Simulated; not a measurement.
**Competing defect configurations in cubic perovskite NaTaO3, charge 0**

Calculated with an electronic-structure code (density functional theory, PAW, plane waves); no spin–orbit coupling unless a column names it. Supercell Na6CaTa8O24, charge 0, a = 7.890 Å, b = 7.890 Å, c = 7.890 Å, α = 90.00°, β = 90.00°, γ = 90.00°, the single k point (¼, ¼, ¼) without its symmetry partners. All starts hold the same atoms, so total energies compare directly. Each was relaxed with PBEsol in a fixed cell; other functionals are single points on PBEsol atoms.

Starts (places in fractions of the cell):
- start 1: Ca started on a Na site and a Na vacancy, 3.95 Å apart on the ideal sites at (0.500, 0.500, 0.500; 0.000, 0.500, 0.500)
- start 2: Ca started on a Na site and a Na vacancy, 6.83 Å apart on the ideal sites at (0.500, 0.500, 0.500; 0.000, 0.000, 0.000)
- start 3: Ca started on a Na site and a Na vacancy, 5.58 Å apart on the ideal sites at (0.500, 0.500, 0.500; 0.000, 0.000, 0.500)

Problem. Which start is likely to end lowest, and by about how much?

Solution. PBEsol: start 2, by 0.03 eV over the next; r²SCAN: start 2, by 0.04 eV over the next.

```tsv
start	PBEsol energy above the lowest (eV)	r²SCAN energy above the lowest (eV)	moment (μB; PBEsol, r²SCAN)	nearest atoms at the end (Å)
start 1	0.14	0.15	0 (no spin)	O 2.50, O 2.50, O 2.53, O 2.59
start 2	0.00	0.00	0 (no spin)	O 2.48, O 2.49, O 2.52, O 2.56
start 3	0.03	0.04	0 (no spin)	O 2.47, O 2.51, O 2.54, O 2.56
```

The functionals agree on the lowest. The two lowest structures lie within 0.04 eV by r²SCAN, inside the errors of such a cell. In start 1 the two lie half a cell apart, so each meets a partner on both sides. By r²SCAN, against the pair started farthest apart (start 2), the nearest (start 1) lies 0.15 eV higher; the far pair isn't yet free of its partner and images.

Nearest atoms count from the first placed atom, else from the first vacant site. Each end is a point of small forces, not tested as a minimum, and a lower structure may exist that no start reached. The ideal cubic host may itself distort, and open points of one kind can be equal by symmetry.

Timing: 6 timed runs behind this (inputs of 39 atoms) needed 13 to 71 s of wall time each (median 31 s), on 7 threads of Arm Neoverse V2. Among them: r2SCAN single point (3 runs), 13 s each; PBEsol relaxation (2 runs), 51 to 71 s each. Launch command: `dft run in.yaml --threads 7 --pin off --max-ram 13300MiB --runs-dir r --events-out ev --progress --plain`. Each time covers all that its run computed. The machines were shared, and the program was a development build.
